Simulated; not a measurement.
# Forms of Na3Nb2O: one energy to predict

Method: DFT PBE, scalar-relativistic, plane waves, PAW. Settings: cutoff 420 eV, Γ-centred meshes spaced at most about 0.3 Å⁻¹, and about 0.25 Å⁻¹ or finer for metals (2π included), Gaussian smearing. No spin polarisation.

All energies are static (0 K, no zero-point motion). Rows are sorted by volume; energies count from the lowest form computed. Coordination counts Na or Nb atoms around O (for each partner element, those within 1.25 times its shortest distance or 1.15 times the sum of covalent radii, where it is the nearest in units of that sum or under 1.3).

```csv
row,form,source,atoms,coordination,V (Å³/atom),gap on mesh (eV),ΔE (meV/atom)
1,P4/mmm,invented,6,O 8,18.5,0,50
2,P-3m1,invented,6,O 6,18.8,0,?
3,P4mm,invented,6,O 4,19.3,0,433
4,Cmmm,invented,6,O 6,20.5,0,0
5,Cmmm,invented,6,O 4,27.4,0,774
```

The cell of row 2:

```
Na Nb O
1.0
     2.90823    0.00000    0.00000
    -1.45412    2.51860    0.00000
     0.00000    0.00000   15.42321
Na Nb O
3 2 1
Direct
  0.33333 0.66667 0.09177
  0.66667 0.33333 0.90823
  0.00000 0.00000 0.50000
  0.33333 0.66667 0.69527
  0.66667 0.33333 0.30473
  0.00000 0.00000 0.00000
```

Problem. How far above the lowest form does the open row lie?

Solution. 48 meV/atom, which puts it above row 4 and level, within the accuracy, with row 1. Counting Na or Nb atoms around O, row 2 and the lowest form (row 4) both have O 6.

An observed structure of this formula, if there is one, may be missing.

The k mesh leaves some 4 meV/atom of noise in the energy of each metallic cell. A magnetic state wasn't ruled out in cells without spin, among them Cmmm at 20.5 Å³/atom, P-3m1, P4/mmm, P4mm, Cmmm at 27.4 Å³/atom. Cells relaxed within their symmetry can be saddle points. Some structure types and database cells were kept out of the candidates from the start, so a known form may be missing.
